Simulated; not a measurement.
Structure optimisation: niobium, dhcp

Method: DFT, PBEsol, plane waves (420 eV) with PAW, scalar-relativistic. (PAW data from PBE, frozen cores regenerated.)

k-point mesh 12×12×4, Fermi-Dirac smearing 0.1 eV, no spin polarisation. Cell and atoms relax.

Starting structure:

```yaml
crystal:
  lattice:
    - [2.94032, 0.00000, 0.00000]
    - [-1.47016, 2.54639, 0.00000]
    - [0.00000, 0.00000, 9.60308]
  atoms:
    - { symbol: Nb, position: [0.00000, 0.00000, 0.00000] }
    - { symbol: Nb, position: [0.00000, 0.00000, 0.50000] }
    - { symbol: Nb, position: [0.33333, 0.66667, 0.25000] }
    - { symbol: Nb, position: [0.66667, 0.33333, 0.75000] }
```

**Question.** What cell does the relaxation end in?

**Answer.** P6_3/mmc with a = 2.829 Å, c = 10.409 Å (c/a = 3.679); 18.04 Å³ per atom against 17.98 at the start (0.4 %).

**Question.** How much energy does the relaxation gain?

**Answer.** 43.9 meV per atom.

Path of the relaxation (the plane waves are chosen anew near the end, which can shift the energy a little):

```json
{"step": "0", "E − E(final) (meV/atom)": "43.91", "V (Å³/atom)": "17.975", "P (GPa)": "1.25", "max force (eV/Å)": "0.000"}
{"step": "1", "E − E(final) (meV/atom)": "29.14", "V (Å³/atom)": "18.470", "P (GPa)": "-3.60", "max force (eV/Å)": "0.000"}
{"step": "2", "E − E(final) (meV/atom)": "3.15", "V (Å³/atom)": "17.818", "P (GPa)": "2.35", "max force (eV/Å)": "0.000"}
{"step": "3", "E − E(final) (meV/atom)": "2.05", "V (Å³/atom)": "18.289", "P (GPa)": "-2.30", "max force (eV/Å)": "0.000"}
{"step": "4", "E − E(final) (meV/atom)": "0.18", "V (Å³/atom)": "17.997", "P (GPa)": "0.42", "max force (eV/Å)": "0.000"}
{"step": "5", "E − E(final) (meV/atom)": "0.08", "V (Å³/atom)": "18.042", "P (GPa)": "0.01", "max force (eV/Å)": "0.000"}
{"step": "6", "E − E(final) (meV/atom)": "0.00", "V (Å³/atom)": "18.042", "P (GPa)": "0.01", "max force (eV/Å)": "0.000"}
```

Cost: the PBEsol relaxation behind this (4 atoms in its input) needed 22 s on 2 threads of Intel Xeon Platinum 8375C (Ice Lake). The host was shared with other jobs. The program was a development build.
